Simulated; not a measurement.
Computed with an electronic-structure code, DFT PBE, scalar-relativistic, plane waves, PAW. Each cell gets a short relaxation within its symmetry: 420 eV, a coarse mesh through Γ, smearing of 0.2 eV, at most 16 steps to 0.08 eV/Å and 0.8 GPa. No spin polarisation. Energies are free energies per atom, good to about 0.1 eV/atom between metallic cells, end volumes are rough, and groups of ends are read at 0.1 Å.

Two unrelaxed guesses for LaB6:

Cell 1.

```xyz
7
Lattice="3.3065 1.9090 2.0408 -3.3065 1.9090 2.0408 0.0000 -3.8180 2.0408" Properties=species:S:1:pos:R:3 pbc="T T T"
La    0.0000    0.0000    0.0000
B     0.9447   -1.0909    4.0817
B    -0.9447    1.0909    2.0408
B     1.4171    0.2727    2.0408
B     0.4724    1.3636    4.0817
B    -0.4724   -1.3636    2.0408
B    -1.4171   -0.2727    4.0817
```

Cell 2.

```xyz
7
Lattice="4.5442 0.0000 0.0000 -2.2721 3.9354 0.0000 0.0000 0.0000 4.1255" Properties=species:S:1:pos:R:3 pbc="T T T"
La    0.0000    0.0000    2.0627
B     2.9666    0.8706    0.0000
B     2.3070    2.1339    0.0000
B     1.5427    0.9310    0.0000
B    -0.7294    3.0044    0.0000
B     0.6945    3.0649    0.0000
B     0.0349    1.8015    0.0000
```

Question: Does the order of the two change on relaxation?

Answer: As given, cell 2 is lower by 1.12 eV/atom. Relaxed, cell 1 is lower by 0.77 eV/atom, so the order turns round. Cell 1 goes from R-3 at 11.0 Å³/atom to Pm-3m at 10.3 Å³/atom and gains 2.73 eV/atom. Cell 2 goes from P-62m at 10.5 Å³/atom to P6/mmm at 12.7 Å³/atom and gains 0.84 eV/atom. The closest pair in cell 1 goes from La–B and B–B at 2.50 Å to B–B at 1.66 Å. The closest pair in cell 2 goes from B–B at 1.43 Å to B–B at 1.71 Å. At the end: counting B atoms around La (those within 1.25 times the shortest such distance or 1.15 times the sum of covalent radii, 1.27 where that leaves under three), cell 1 has La 24 and cell 2 has La 12. Cell 1 holds B–B bonds in all directions (shortest 1.66 Å); cell 2 holds B–B nets (shortest 1.71 Å).

Timing: of two of the runs behind this (PBE cell relaxation; inputs of 7 atoms), the shorter needed 13 s of wall time and the longer 15 s, on one thread of Intel Xeon 6975P-C (Granite Rapids). Launch command: `dft run input.yaml --threads 1 --pin off --max-ram 2560MiB --backend cpu --events-out ev --progress --plain --runs-dir out`. The hosts were shared, so the times are rough. The program was a development build.
